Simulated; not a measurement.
## BiPt in the zincblende structure

Level of theory: DFT, r²SCAN, scalar-relativistic, no spin polarisation; plane waves to 500 eV with PAW datasets, 10×10×10 k-mesh, Gaussian smearing of 0.05 eV; PAW files: the program's generated set soft_2.

```cif
data_structure
_symmetry_space_group_name_H-M 'P 1'
_symmetry_Int_Tables_number 1
_cell_length_a 4.3585
_cell_length_b 4.3585
_cell_length_c 4.3585
_cell_angle_alpha 60.000
_cell_angle_beta 60.000
_cell_angle_gamma 60.000
_cell_volume 58.55
loop_
_atom_site_label
_atom_site_type_symbol
_atom_site_fract_x
_atom_site_fract_y
_atom_site_fract_z
_atom_site_occupancy
Pt1 Pt 0.00000 0.00000 0.00000 1
Bi1 Bi 0.25000 0.25000 0.25000 1
```

The start was a prototype's sites filled with these elements. The Crystallography Open Database lists the compound in space group P63/mmc, so this is a trial structure.

The cell above was scaled in volume, its shape and atoms being fixed by the lattice's symmetry. Energies are counted from the cell above.

The cell is relaxed to zero pressure at this level.

```
V (Å³/atom)  ΔE (meV/atom)  P (GPa)
      28.10           13.5      3.8
      28.69            3.4      1.8
      29.27            0.0      0.1
      29.86            2.6     -1.4
      30.44            9.9     -2.6
      31.32           28.6     -4.3
```

(1) What do the points give for the equilibrium volume, the bulk modulus and its pressure derivative (third-order Birch–Murnaghan)?

Answer:

(1) V0 = 29.30 Å³/atom, B0 = 79 GPa, B0′ isn't fixed: the energies give 7.1, and a fit of the pressures differs by over 0.35.

B0·V0 = 78.8 GPa × 29.30 Å³ = 14.41 eV/atom sets the scale: near the minimum ΔE ≈ ½ B0 V0 x², with x = V/V0 − 1, and a pressure of 0.8 GPa squeezes the volume by about 1 %. At the ends of the curve: x = −4.1 % predicts 12.1 meV/atom and the run gives 13.5; x = +6.9 % predicts 34.3 meV/atom and the run gives 28.6. The lopsidedness is anharmonic: atoms resist being pushed together more than being pulled apart.

Scalar-relativistic only: spin–orbit splittings of the heavy atoms' levels are missing. The run is a metal.

Time and hardware: 6 of the runs behind this (r2SCAN single point; inputs of 2 atoms) took 10 to 70 s of wall time each (median 11 s), on 2 threads of Arm Neoverse N1. Launch command: `dft run input.yaml --threads 2 --pin off --max-ram 2662MiB --backend cpu --events-out ev --progress --plain --runs-dir out`. The hosts were shared, so the times are rough. The program was a development build.
